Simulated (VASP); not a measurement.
**Input and output of a VASP LDA single-point calculation on GaSb (distorted wurtzite)**

INCAR

```
SIGMA = 0.02
NBANDS = 26
EDIFF = 1E-7
PREC = Accurate
LASPH = .TRUE.
LWAVE = .FALSE.
ISMEAR = -1
ISIF = 2
NSW = 0
GGA = CA
LELF = .TRUE.
NELM = 120
LCHARG = .TRUE.
IBRION = -1
LREAL = .FALSE.
ENCUT = 520
```

KPOINTS

```
KPOINTS created by Atomic Simulation Environment
0
Gamma
6 6 4
0 0 0
```

POSCAR

```
Ga Sb
 1.0000000000000000
     4.4250999999999996   -0.0598000000000000    0.0704000000000000
    -2.2643000000000000    3.6997000000000000   -0.0554000000000000
     0.1160000000000000   -0.0384000000000000    6.9817999999999998
 Ga  Sb
   2   2
Cartesian
 -0.0472771700000002  2.4671947900000002  0.0204226800000000
  2.2762571000000000  1.2088875100000001  3.5328084400000002
  0.0073638100000000  2.3712491299999998  2.6280371600000003
  2.2842783399999997  1.1502886500000000  6.1346015000000005
```

VASP ran with the recommended LDA PAW datasets (36 valence electrons in the cell).

Command

```
mpirun -np 1 vasp_std
```

OSZICAR

```
N       E                     dE             d eps       ncg     rms          rms(c)
DAV:   1     0.237111827967E+03    0.23711E+03   -0.16314E+04  3968   0.174E+03
DAV:   2     0.100566942799E+02   -0.22706E+03   -0.21938E+03  4468   0.410E+02
DAV:   3    -0.165543781556E+02   -0.26611E+02   -0.26287E+02  4820   0.118E+02
DAV:   4    -0.173952678255E+02   -0.84089E+00   -0.83843E+00  4638   0.223E+01
DAV:   5    -0.174172732368E+02   -0.22005E-01   -0.21997E-01  5344   0.344E+00    0.479E+00
DAV:   6    -0.172346079859E+02    0.18267E+00   -0.18292E-01  5482   0.536E+00    0.270E+00
DAV:   7    -0.171623738840E+02    0.72234E-01   -0.13155E-01  4458   0.226E+00    0.408E-01
DAV:   8    -0.171620480375E+02    0.32585E-03   -0.17205E-02  4574   0.141E+00    0.127E-01
DAV:   9    -0.171621356366E+02   -0.87599E-04   -0.12928E-03  4768   0.340E-01    0.367E-02
DAV:  10    -0.171621492543E+02   -0.13618E-04   -0.18414E-04  4786   0.168E-01    0.127E-02
DAV:  11    -0.171621539942E+02   -0.47398E-05   -0.22198E-05  5294   0.399E-02    0.504E-03
DAV:  12    -0.171621556143E+02   -0.16201E-05   -0.20030E-06  4372   0.109E-02    0.191E-03
DAV:  13    -0.171621556210E+02   -0.66984E-08   -0.12179E-07  3318   0.391E-03
   1 F= -.17162156E+02 E0= -.17161977E+02  d E =-.356390E-03
```

From OUTCAR

```
k-points           NKPTS =     76   k-points in BZ     NKDIM =     76   number of bands    NBANDS=     26

   NELECT =      36.0000    total number of electrons

   dimension x,y,z NGX =    36 NGY =   32 NGZ =   54
   dimension x,y,z NGXF=    72 NGYF=   64 NGZF=  108

  energy-cutoff  :      520.00
  volume of cell :      113.32
      direct lattice vectors                 reciprocal lattice vectors
     4.425100000 -0.059800000  0.070400000     0.227916065  0.139444563 -0.003019793
    -2.264300000  3.699700000 -0.055400000     0.003660363  0.272553947  0.001438235
     0.116000000 -0.038400000  6.981800000    -0.002269115  0.000756623  0.143271402

 k-points in reciprocal lattice and weights: KPOINTS created by Atomic Simulation Env
   0.00000000  0.00000000  0.00000000       0.007
   0.16666667  0.00000000  0.00000000       0.014
   0.33333333  0.00000000  0.00000000       0.014
   0.50000000  0.00000000  0.00000000       0.007
  -0.00000000  0.16666667  0.00000000       0.014
   0.16666667  0.16666667  0.00000000       0.014
   0.33333333  0.16666667 -0.00000000       0.014
   0.50000000  0.16666667  0.00000000       0.014
   ...

 E-fermi :   4.8463

 k-point     1 :       0.0000    0.0000    0.0000
  band No.  band energies     occupation
      1     -10.4565      2.00000
      2     -10.4304      2.00000
      3     -10.4190      2.00000
      4     -10.3828      2.00000
      5     -10.3798      2.00000
      6     -10.3744      2.00000
      7     -10.3515      2.00000
      8     -10.3470      2.00000
      9     -10.3121      2.00000
     10     -10.3072      2.00000
     11      -6.8161      2.00000
     12      -5.0590      2.00000
     13      -1.7462      2.00000
     14       3.3220      2.00000
     15       3.6409      2.00000
     16       4.5711      2.00000
     17       4.7224      1.99593
     18       4.8243      1.49923
     19       4.8672      0.51892
     20       5.0962      0.00001
     21       7.1418      0.00000
     22       7.4373      0.00000
     23       7.9408      0.00000
     24       9.1321      0.00000
     25       9.4485      0.00000
     26      10.2287      0.00000

 k-point     2 :       0.1667    0.0000    0.0000
  band No.  band energies     occupation
      1     -10.4576      2.00000
      2     -10.4340      2.00000
      3     -10.4153      2.00000
      4     -10.3828      2.00000
      5     -10.3815      2.00000
      6     -10.3722      2.00000
      7     -10.3504      2.00000
      8     -10.3473      2.00000
      9     -10.3132      2.00000
     10     -10.3072      2.00000
     11      -6.5631      2.00000
     12      -4.8449      2.00000
     13      -1.7085      2.00000
     14       1.7661      2.00000
     15       2.4892      2.00000
     16       3.0774      2.00000
     17       4.1589      2.00000
     18       4.5980      1.99999
     19       5.8621      0.00000
     20       6.4151      0.00000
     21       7.5157      0.00000
     22       7.9473      0.00000
     23       8.3008      0.00000
     24       9.5318      0.00000
     25      10.2286      0.00000
     26      10.2743      0.00000

 k-point     3 :       0.3333    0.0000    0.0000
  band No.  band energies     occupation
      1     -10.4631      2.00000
      2     -10.4383      2.00000
      3     -10.4084      2.00000
      4     -10.3848      2.00000
      5     -10.3817      2.00000
      6     -10.3724      2.00000
      7     -10.3497      2.00000
      8     -10.3424      2.00000
      9     -10.3158      2.00000
     10     -10.3061      2.00000
     11      -5.8635      2.00000
     12      -4.3818      2.00000
     13      -1.9437      2.00000
     14       0.2495      2.00000
     15       0.8051      2.00000
     16       2.4177      2.00000
     17       3.0879      2.00000
     18       3.9523      2.00000
     19       5.7139      0.00000
     20       6.6665      0.00000
     21       8.2053      0.00000
     22       8.4400      0.00000
     23       8.7886      0.00000
     24      10.6951      0.00000
     25      11.1513      0.00000
     26      11.3515      0.00000

 k-point     4 :       0.5000    0.0000    0.0000
  band No.  band energies     occupation
      1     -10.4670      2.00000
      2     -10.4397      2.00000
      3     -10.4055      2.00000
      4     -10.3864      2.00000
      5     -10.3807      2.00000
      6     -10.3738      2.00000
      7     -10.3481      2.00000
      8     -10.3400      2.00000
      9     -10.3171      2.00000
     10     -10.3050      2.00000
     11      -5.2055      2.00000
     12      -4.3677      2.00000
     13      -2.0383      2.00000
     14      -0.9268      2.00000
     15       0.9007      2.00000
     16       2.1345      2.00000
     17       2.3948      2.00000
     18       3.7003      2.00000
     19       5.5347      0.00000
     20       6.5584      0.00000
     21       8.2309      0.00000
     22       8.4135      0.00000
     23       9.4487      0.00000
     24      10.2110      0.00000
     25      11.8356      0.00000
     26      12.1404      0.00000

 k-point     5 :      -0.0000    0.1667    0.0000
  band No.  band energies     occupation
      1     -10.4581      2.00000
      2     -10.4302      2.00000
      3     -10.4206      2.00000
      4     -10.3840      2.00000
      5     -10.3800      2.00000
      6     -10.3717      2.00000
      7     -10.3536      2.00000
      8     -10.3438      2.00000
      9     -10.3138      2.00000
     10     -10.3070      2.00000
     11      -6.5548      2.00000
     12      -4.8333      2.00000
     13      -1.6910      2.00000
     14       1.9400      2.00000
     15       2.5768      2.00000
     16       2.8682      2.00000
     17       4.1926      2.00000
     18       4.4013      2.00000
     19       5.6917      0.00000
     20       6.3713      0.00000
     21       7.6229      0.00000
     22       7.8625      0.00000
     23       8.2102      0.00000
     24       9.7273      0.00000
     25      10.1847      0.00000
     26      10.3442      0.00000

 k-point     6 :       0.1667    0.1667    0.0000
  band No.  band energies     occupation
      1     -10.4621      2.00000
      2     -10.4366      2.00000
      3     -10.4135      2.00000
      4     -10.3850      2.00000
      5     -10.3805      2.00000
      6     -10.3713      2.00000
      7     -10.3527      2.00000
      8     -10.3408      2.00000
      9     -10.3159      2.00000
     10     -10.3062      2.00000
     11      -6.0514      2.00000
     12      -4.4594      2.00000
     13      -1.7870      2.00000
     14       0.8635      2.00000
     15       1.0490      2.00000
     16       2.0458      2.00000
     17       3.4713      2.00000
     18       3.7539      2.00000
     19       6.5199      0.00000
     20       6.8926      0.00000
     21       7.6383      0.00000
     22       8.1083      0.00000
     23       8.8858      0.00000
     24       9.2863      0.00000
     25      10.1242      0.00000
     26      11.6186      0.00000

 k-point     7 :       0.3333    0.1667   -0.0000
  band No.  band energies     occupation
      1     -10.4657      2.00000
      2     -10.4398      2.00000
      3     -10.4087      2.00000
      4     -10.3859      2.00000
      5     -10.3809      2.00000
      6     -10.3721      2.00000
      7     -10.3499      2.00000
      8     -10.3390      2.00000
      9     -10.3167      2.00000
     10     -10.3058      2.00000
     11      -5.2466      2.00000
     12      -4.2952      2.00000
     13      -1.9644      2.00000
     14      -0.7145      2.00000
     15       0.9291      2.00000
     16       1.4668      2.00000
     17       2.5151      2.00000
     18       2.9708      2.00000
     19       6.9044      0.00000
     20       7.1788      0.00000
     21       7.7333      0.00000
     22       9.0557      0.00000
     23       9.4431      0.00000
     24      10.3491      0.00000
     25      10.7414      0.00000
     26      11.4927      0.00000

 k-point     8 :       0.5000    0.1667    0.0000
  band No.  band energies     occupation
      1     -10.4640      2.00000
      2     -10.4393      2.00000
      3     -10.4084      2.00000
      4     -10.3845      2.00000
      5     -10.3828      2.00000
      6     -10.3714      2.00000
      7     -10.3495      2.00000
      8     -10.3405      2.00000
      9     -10.3154      2.00000
     10     -10.3067      2.00000
     11      -5.3255      2.00000
     12      -4.3050      2.00000
     13      -1.9946      2.00000
     14      -0.6106      2.00000
     15       0.9129      2.00000
     16       1.4815      2.00000
     17       2.5073      2.00000
     18       2.9213      2.00000
     19       6.9266      0.00000
     20       7.2651      0.00000
     21       7.8587      0.00000
     22       9.3100      0.00000
     23       9.6280      0.00000
     24      10.5588      0.00000
     25      11.3130      0.00000
     26      11.8300      0.00000

 ...

  Total       -2.0485050     -0.3082842      0.5666962      1.0503801     -0.3517687     -0.9137116
  in kB      -28.9617242     -4.3585159      8.0119391     14.8502531     -4.9732988    -12.9180370
  external PRESSURE =      -8.4361003 kB  Pullay stress =       0.0000000 kB

 POSITION                                       TOTAL-FORCE (eV/Angst)
 -----------------------------------------------------------------------------------
     -0.04728      2.46719      0.02042        -0.006332     -0.441631     -0.281950
      2.27626      1.20889      3.53281        -0.507812     -0.458899     -0.130923
      0.00736      2.37125      2.62804         0.516246      0.449537      0.058699
      2.28428      1.15029      6.13460        -0.002102      0.450993      0.354175
 -----------------------------------------------------------------------------------
    total drift:                                0.000384     -0.000684     -0.000112

  FREE ENERGIE OF THE ION-ELECTRON SYSTEM (eV)
  ---------------------------------------------------
  free  energy   TOTEN  =       -17.1621556210 eV

  energy  without entropy=      -17.1617992309  energy(sigma->0) =      -17.16197743
```

```yaml
gap_between_bands_v_and_c_on_the_k_mesh: 0.04 eV
least_direct_gap_on_the_k_mesh: 0.04 eV
pressure: -0.8 GPa
largest_force: 0.70 eV/Å
```

Band v is the last that the valence electrons fill when counted band by band, and c is the next.

The run took about 3.2 min on one core of a shared host (Intel Xeon Platinum 8488C) and held 0.33 GiB at most.
